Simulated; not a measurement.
An input:

```yaml
crystal:
  lattice:
    - [0.0, 2.6368144351, 2.6368144351]
    - [2.6368144351, 0.0, 2.6368144351]
    - [2.6368144351, 2.6368144351, 0.0]
  atoms:
    - { symbol: Si, position: [0.5, 0.5, 0.5] }
    - { symbol: Si, position: [0.75, 0.75, 0.75] }
hamiltonian:
  xc: rpbe
  pseudopotentials:
    kind: paw
    paw:
      Si: "pseudopotentials/Si.paw"
basis:
  ecutwfc: 420
  fft_grid_basis: typed
kpoints:
  mp_grid: { grid: [9, 9, 9], shift: [0, 0, 0] }
magnetization:
  spin_polarized: false
scf:
  occupations: { method: fermi_dirac, width: 0.05 }
output:
  stress: true
```

Terminal output

```
Engine: dft, x86_64-unknown-linux-gnu
Pseudopotentials: kind: paw
Pseudopotential: Si, paw, valence charge 4, recommended cutoff 420 eV (normal) 
Functional definition: RPBE
  parameter kappa = 0.804
  parameter beta = 0.06672455060314922
  exchange = rpbe_x(kappa = kappa, mu = beta*pi^2/3)
  correlation = pbe_c(beta = beta)
Crystal: 2 atoms, lattice volume = 36.666 Å³
Basis set: ecut = 420 eV, 725 PW (Γ)
Bands: 8, of which v1, the nominal top of the filled ones, is band 4 counted from 1 (3 counted from 0)
Symmetry: 48 space group operations
Space group: Fd-3m (ITA 227), of the structure as read, at distance tolerance 3.3e-5 Å
k-points: 35 of 729
Non-local potential: Si, projectors of the file, l = 0: 2, l = 1: 2, l = 2: 2
PAW form: soft (Blöchl's): semilocal exchange-correlation on the pseudo side does not see the compensation charge
PAW frozen core: Si, regenerated for the run's functional, and the local potential with it (the file was generated under x = pbe(κ = 0.804, μ = 0.2195149727645171), c = pbe(β = 0.06672455060314922))
PAW one-centre angular grid: Si, 110 points (default); XC on 64 Gauss nodes
Initial density: superposition of atomic densities (neutral atoms: chi_scale 0, normalization atom), corrected by the library's trained network
Initial wavefunctions: pseudopotential atomic-orbital guess
Functional: x = rpbe, c = pbe(β = 0.06672455060314922)
SCF iter   1: F=—  HF=-1277.608622 eV  |F-HF|=—  |Δ(HF+E_count)|=         —  Δρ=1.66e-3  dr2=6.09e-4  ethr=1.77e-3  ⟨swp⟩=6.0  Hψ=2494  notcnv=0
SCF iter   2: F=—  HF=-1277.609166 eV  |F-HF|=—  |Δ(HF+E_count)|=   5.44e-4  Δρ=8.74e-4  dr2=1.83e-4  ethr=7.61e-6  ⟨swp⟩=2.3  Hψ=670  notcnv=0
SCF iter   3: F=—  HF=-1277.609329 eV  |F-HF|=—  |Δ(HF+E_count)|=   1.63e-4  Δρ=1.37e-4  dr2=4.60e-6  ethr=2.29e-6  ⟨swp⟩=2.1  Hψ=414  notcnv=0
SCF iter   4: F=—  HF=-1277.609328 eV  |F-HF|=—  |Δ(HF+E_count)|=   1.17e-6  Δρ=5.86e-5  dr2=6.59e-7  ethr=5.74e-8  ⟨swp⟩=1.1  Hψ=287  notcnv=0
SCF iter   5: F=—  HF=-1277.609328 eV  |F-HF|=—  |Δ(HF+E_count)|=   5.38e-7  Δρ=3.06e-5  dr2=2.19e-7  ethr=8.24e-9  ⟨swp⟩=2.1  Hψ=415  notcnv=0
SCF iter   6: F=-1277.609328 eV  HF=-1277.609328 eV  |F-HF|=4.15e-9  |Δ(HF+E_count)|=   1.05e-8  Δρ=1.00e-5  dr2=2.36e-8  ethr=1.25e-9  ⟨swp⟩=4.0  Hψ=815  notcnv=0
SCF 1 converged in 6 iterations: F = -1277.609328 eV  dr2 = 2.36e-8
SCF converged after 6 iterations
Free energy (F): -1277.609328 eV
Harris-Foulkes:  -1277.609328 eV  (|F-HF|=4.15e-9)
Internal energy: -1277.609251 eV  (E = F + TS)
E sigma→0 (E₀):  -1277.609289 eV
Entropy (-TS):   -0.000077 eV (-0.039 meV/atom)
Fermi energy:    7.485197 eV
--- Per-component energies (eV) ---
  E_band       = 15.611697
  E_kinetic    = 83.900225
  E_local      = -48.441658  (includes V_loc(G=0)·N_el)
  E_nonlocal   = 52.207748
  E_hartree    = 13.864283
  E_xc         = -111.932748
  E_vxc        = -95.087180  (∫ρ·V_xc dr)
  E_paw        = -1031.820684  (= ΣΔE_a)
  E_vpaw       = -4.695316  (= ΣTr[D̂ρ^β])
  E_aug_tail   = 0.000012  (compensation charges beyond the density's cutoff)
  E_ewald      = -235.338463
  E_core_change = -0.047966  (= ΣΔE_core)
  E_smearing   = -0.000077  (= −TS)
  E_closure    = -0.000000  (closes the sum)
  Σ components = -1277.609328   (vs F -1277.609328, Δ=0.00e0)
--- Stress (GPa, compression-positive) ---
       14.192524       0.000000      -0.000000
        0.000000      14.192524       0.000000
       -0.000000       0.000000      14.192524
  P = ⅓ Tr σ = 14.1925 GPa (141.925 kbar)
```

Timing: the RPBE equation of state behind this (2 atoms in its input) took 1.3 s (wall time) on one thread (processor not recorded). The program was a development build.
